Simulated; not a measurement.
**Structure optimisation: hafnium, A15**

Level of theory: DFT, LDA (PW92), plane waves (420 eV) with PAW, scalar-relativistic. (PAW data from PBE, frozen cores regenerated.)

k-point mesh 5×5×5, Fermi-Dirac smearing 0.1 eV, no spin polarisation. Cell and atoms relax.

Starting structure:

```yaml
crystal:
  lattice:
    - [5.6361846402, 0.0, 0.0]
    - [0.0, 5.6361846402, 0.0]
    - [0.0, 0.0, 5.6361846402]
  atoms:
    - { symbol: Hf, position: [0.0, 0.0, 0.0] }
    - { symbol: Hf, position: [0.5, 0.5, 0.5] }
    - { symbol: Hf, position: [0.25, 0.0, 0.5] }
    - { symbol: Hf, position: [0.75, 0.0, 0.5] }
    - { symbol: Hf, position: [0.5, 0.25, 0.0] }
    - { symbol: Hf, position: [0.5, 0.75, 0.0] }
    - { symbol: Hf, position: [0.0, 0.5, 0.25] }
    - { symbol: Hf, position: [0.0, 0.5, 0.75] }
hamiltonian:
  xc: lda
  pseudopotentials:
    kind: paw
    paw:
      Hf: "pseudopotentials/Hf.paw"
basis:
  ecutwfc: 420
  fft_grid_basis: typed
kpoints:
  mp_grid: { grid: [5, 5, 5], shift: [0, 0, 0] }
magnetization:
  spin_polarized: false
scf:
  occupations: { method: fermi_dirac, width: 0.1 }
relax:
  max_steps: 60
  f_tol: 0.01
  cell: {}
```

**Question.** What cell does the relaxation end in?

**Answer.** Pm-3n with a = 5.487 Å; 20.65 Å³ per atom against 22.38 at the start (-7.7 %).

**Question.** How much energy does the relaxation gain?

**Answer.** 44.0 meV per atom.

The run behind this (8 atoms in its input) took 51 s on 2 threads (processor not recorded). The program was a development build.
